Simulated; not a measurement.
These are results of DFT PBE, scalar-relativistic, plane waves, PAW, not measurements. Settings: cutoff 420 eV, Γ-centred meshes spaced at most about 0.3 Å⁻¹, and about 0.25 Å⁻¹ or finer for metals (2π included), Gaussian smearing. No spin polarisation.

Each guess is relaxed in cell and atoms at zero pressure, on a coarse mesh first where it starts far from rest and then on a converged one. The steps can't lower the symmetry of the start, but it can rise. Energies are static (0 K, no zero-point motion).

Two unrelaxed guesses for Cd₂CuB₂:

Guess 1.

```yaml
crystal:
  lattice:
    - [4.51863, 0.00000, 0.00000]
    - [-2.25932, 3.91325, 0.00000]
    - [0.00000, 0.00000, 4.62851]
  atoms:
    - { symbol: Cd, position: [0.33333, 0.66667, 0.50000] }
    - { symbol: Cd, position: [0.66667, 0.33333, 0.50000] }
    - { symbol: Cu, position: [0.00000, 0.00000, 0.50000] }
    - { symbol: B, position: [0.00000, 0.00000, 0.13700] }
    - { symbol: B, position: [0.00000, 0.00000, 0.86300] }
```

Guess 2.

```yaml
crystal:
  lattice:
    - [4.04354, 0.00000, 0.00000]
    - [-2.02177, 3.50181, 0.00000]
    - [0.00000, 0.00000, 6.24193]
  atoms:
    - { symbol: Cd, position: [0.33333, 0.66667, 0.64496] }
    - { symbol: Cd, position: [0.66667, 0.33333, 0.35504] }
    - { symbol: Cu, position: [0.00000, 0.00000, 0.00000] }
    - { symbol: B, position: [0.33333, 0.66667, 0.25847] }
    - { symbol: B, position: [0.66667, 0.33333, 0.74153] }
```

Question: Which guess leads to the lower structure, and by how much?

Answer: Guess 2 ends lower, by 0.45 eV/atom. Guess 1: P6/mmm at 16.4 Å³/atom → P6/mmm at 21.0 Å³/atom; Guess 2: P-3m1 at 17.7 Å³/atom → P-3m1 at 15.7 Å³/atom. Counting B atoms around Cd and Cu (those within 1.25 times the shortest such distance or 1.15 times the sum of covalent radii; the shortest distance is added where it is long for a bond), the end of guess 1 has Cd 6 from 3.3 Å, Cu 2 and the end of guess 2 has Cd 1, Cu 6. The end of guess 1 holds B–B pairs (shortest 1.59 Å); in the end of guess 2 the shortest B–B distance is 2.02 Å, near bonding range too. End of guess 1. Conventional cell: a = 4.750 Å, c = 5.377 Å. Around Cd lie 3 Cu at 2.74 Å, 3 Cd at 2.74 Å and 6 B at 3.33 Å; Cu has 2 B at 1.89 Å and 6 Cd at 2.74 Å; around B lie 1 B at 1.59 Å, 1 Cu at 1.89 Å and 6 Cd at 3.33 Å. End of guess 2. Conventional cell: a = 3.465 Å, c = 7.555 Å. Cd is surrounded by 1 B at 2.47 Å; Cu is surrounded by 6 B at 2.01 Å; B has 3 Cu at 2.01 Å, 3 B at 2.02 Å and 1 Cd at 2.47 Å.

Ends held by symmetry can be saddle points. Even the lowest of the cells shown lies +0.43 eV/atom against the elements. Some structure types and database cells were kept out of the candidates from the start, so a known form may be missing.
